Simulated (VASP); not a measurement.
Write the native input for VASP 6.6.1 that does the following.

```
Task                   : single point
Functional             : PBEsol
Potentials or basis    : VASP PAW PBE potentials, release 64 (Gd, O, Se)
Cutoff                 : 520 eV
k mesh                 : 6 × 6 × 3
Occupations            : gaussian, width 0.05 eV
Spin                   : collinear spin, typed start
Starting moments       : [7.0, 7.0, 0.0, 0.0, 0.0] μB
Hubbard terms          : Gd f U = 6.0 eV
Dipole correction      : no
Further INCAR settings : ALGO = Normal; EDIFF = 1e-06; NBANDS = 39
```

The structure of Gd2SeO2 lies in POSCAR:

```
Gd2SeO2
1.0
    3.9227249000      0.0000000000      0.0000000000
   -1.9613624500      3.3971794100      0.0000000000
    0.0000000000      0.0000000000      6.6813493900
Gd O Se
2 2 1
Direct
    0.3333333333      0.6666666667      0.2800000000
    0.6666666667      0.3333333333      0.7200000000
    0.3333333333      0.6666666667      0.6300000000
    0.6666666667      0.3333333333      0.3700000000
    0.0000000000      0.0000000000      0.0000000000
```

The cell was built by a generator and needn't be a form met in nature.

One way to write it, as run:

INCAR

```
PREC = Accurate ; ENCUT = 520
EDIFF = 1E-6 ; ISMEAR = 0
SIGMA = 0.05 ; LREAL = F
LASPH = T ; NELM = 150
ALGO = Normal ; ISIF = 2
LWAVE = F ; LCHARG = T
ISPIN = 2 ; MAGMOM = 7 7 0 0 0
LORBIT = 11 ; LMAXMIX = 6
LDAU = T ; LDAUTYPE = 2
LDAUL = 3 -1 -1 ; LDAUU = 6 0 0
LDAUJ = 0 0 0 ; LDAUPRINT = 1
GGA = PS ; LELF = T
LVHAR = T ; NBANDS = 39
```

KPOINTS

```
Automatic mesh
0
Gamma
  6 6 3
```

Potentials or basis: VASP PAW PBE potentials, release 64 (Gd, O, Se).

The run is started by

```bash
$ cat potpaw_PBE.64/Gd/POTCAR potpaw_PBE.64/O/POTCAR potpaw_PBE.64/Se/POTCAR > POTCAR
$ mpirun -np 1 vasp_std > vasp.out
```

Results of the run:

The pressure is -1.8 GPa, the largest force is 1.193 eV/Å and the band gap on the k mesh is 2.49 eV, indirect (least direct gap 2.83 eV). The net moment is 14.00 μB per cell. The site moments are Gd +6.85; O -0.04; Se -0.03 μB and the valence electrons inside the program's atomic spheres are Gd 15.13; O 5.00; Se 3.98.

Caveat: the PAW data sets were made with another functional, which shifts forces and pressure a little; spin-orbit coupling is left out, which moves the levels of the heavy elements; an odd mesh through Γ misses points on the zone boundary, where band edges often lie.

It took 3.9 min on 1 thread of Intel(R) Xeon(R) Platinum 8488C (Sapphire Rapids) (shared host), peak memory 0.3 GiB.
